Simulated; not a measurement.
All numbers below come from DFT PBE, scalar-relativistic, plane waves, PAW. All cells share a 420 eV cutoff and Γ-centred k meshes spaced at most about 0.3 Å⁻¹ (about 0.25 or finer for metals, 2π included). No spin polarisation in the final relaxations.

Temperature and zero-point effects are left out. All come from trial cells, and lower structures may exist.

Task: Order these relaxed structures of Ge₂Sb₃O by energy, lowest first, with the energy over the lowest of them.
A. Space group P-6m2 (No. 187), hexagonal, a = 5.045 Å, c = 6.009 Å. Ge is surrounded by 1 Ge at 2.51 Å, 3 O at 3.17 Å, 3 Sb at 3.17 Å and 6 Sb at 3.40 Å; Sb on its first site has 3 Sb at 2.91 Å, 2 O at 3.00 Å and 6 Ge at 3.40 Å; Sb on its second site is surrounded by 3 O at 2.91 Å, 2 Sb at 3.00 Å and 6 Ge at 3.17 Å; O is surrounded by 5 Sb at 2.91–3.00 Å and 6 Ge at 3.17 Å (long against covalent radii, as for large ions); 1 more site not described.
B. Space group P-3m1 (No. 164), trigonal, a = 3.959 Å, c = 9.855 Å. Ge has 3 O at 2.51 Å, 3 Sb at 2.98 Å and 3 Ge at 3.07 Å; Sb on a site of symmetry -3m has 6 Sb at 3.03 Å; around Sb on a site of symmetry 3m lie 3 Ge at 2.98 Å and 3 Sb at 3.03 Å; around O lie 6 Ge at 2.51 Å.
C. Space group I4/mmm (No. 139), tetragonal, a = 5.513 Å, c = 9.888 Å. Ge has 1 O at 1.78 Å, 4 Sb at 2.84 Å and 1 Sb at 3.16 Å; Sb on a site of symmetry -4m2 has 4 Ge at 2.84 Å; around Sb on a site of symmetry 4/mmm lie 2 Ge at 3.16 Å; O has 2 Ge at 1.78 Å.
D. Space group P6/mmm (No. 191), hexagonal, a = 5.986 Å, c = 5.016 Å. Ge has 6 Sb at 3.05 Å, 3 Ge at 3.46 Å and 3 O at 3.46 Å; Sb has 4 Sb at 2.99 Å, 4 Ge at 3.05 Å and 4 O at 3.90 Å; O has 6 Ge at 3.46 Å and 12 Sb at 3.90 Å (long against covalent radii, as for large ions).

Result: C (0 meV/atom), B (36 meV/atom), A (340 meV/atom), D (663 meV/atom). Forms: C I4/mmm; B P-3m1; A P-6m2; D P6/mmm. Counting Ge or Sb atoms around O (for each partner element, those within 1.25 times its shortest distance or 1.15 times the sum of covalent radii, where it is the nearest in units of that sum or under 1.3; the shortest distance is added where it exceeds 1.18 times the sum of covalent radii): C has O 2; B has O 6 from 2.5 Å; A has O 5 from 2.9 Å; D has O 6 from 3.5 Å. B holds Sb–Sb nets (shortest 3.03 Å); A holds Ge–Ge pairs (shortest 2.51 Å) and Sb–Sb bonds in all directions (shortest 2.91 Å); D holds Sb–Sb nets (shortest 2.99 Å) (bonds between like non-metal atoms; other contacts aren't counted). Even the lowest lies +0.03 eV/atom against the elements.

These runs have no spin–orbit coupling, which can matter for Sb. O stands nearly free of neighbours here, and without spin polarisation the energy of such atoms comes out too high. A magnetic state wasn't ruled out in cells without spin, among them I4/mmm, P6/mmm. Cells relaxed within their symmetry can be saddle points. Some types were kept out of the candidates beforehand, so the set may lack a known form.

Time and hardware: 4 of the runs behind this (PBE cell relaxation; inputs of 6 atoms) needed 3.7 to 12 min of wall time each, on one thread of Intel Xeon at 2.5 GHz (Skylake/Cascade Lake). Launch command: `dft run input.yaml --threads 1 --pin off --max-ram 2560MiB --backend cpu --events-out ev --progress --plain --runs-dir out`. The hosts were shared with other jobs. The program was a development build.
